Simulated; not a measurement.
**Electric field gradients in AlAs**

```
Al As
1.0
     4.04184    0.00000    0.00000
    -2.02092    3.50034    0.00000
     0.00000    0.00000    6.64323
Al As
2 2
Direct
  0.33333 0.66667 0.00073
  0.66667 0.33333 0.50073
  0.33333 0.66667 0.37527
  0.66667 0.33333 0.87527
```

Atom numbers follow the list: Al1, Al2, As3, As4.

The structure comes from a relaxation in the same program, started in the wurtzite type, and has space group P6_3mc. Whether it is a known phase or the ground state wasn't checked.

Methods: DFT, PBE, all-electron PAW with datasets made for the crystal, scalar-relativistic; DFT, PBE, PAW with the program's default frozen-core files, scalar-relativistic.

For the crystal-made all-electron datasets (AE datasets): a Γ-centred 12×12×6 k mesh, Fermi–Dirac smearing of 0.03 eV, cutoff 160 eV (chosen by the program for this cell), no spin polarisation. PAW takes a cutoff of 420 eV at this cell. The runs share mesh, smearing and spin set-up.

Vzz is the principal value of largest size of the traceless field-gradient tensor, in 10²¹ V/m², and η = (Vxx − Vyy)/Vzz with |Vzz| ≥ |Vyy| ≥ |Vxx|.

```csv
site,site symmetry,"Vzz (η), AE datasets","Vzz (η), PAW"
Al1,3m.,0.10 (η = 0.00),0.10 (η = 0.00)
As3,3m.,0.74 (η = 0.00),0.75 (η = 0.00)
```

The Cartesian tensor at As3 from AE datasets, in 10²¹ V/m²:

```
-0.37  0.00  0.00
 0.00 -0.37  0.00
 0.00  0.00  0.74
```

Cost: of two timed runs behind this (inputs of 4 atoms), the shorter took 29 s of wall time and the longer 54 s, on one thread of Arm Neoverse V2. Launch command: `dft run input.yaml --threads 1 --pin off --max-ram 3072MiB --backend cpu --events-out ev --progress --plain --runs-dir out`. The hosts were shared with other jobs. The program was a development build.
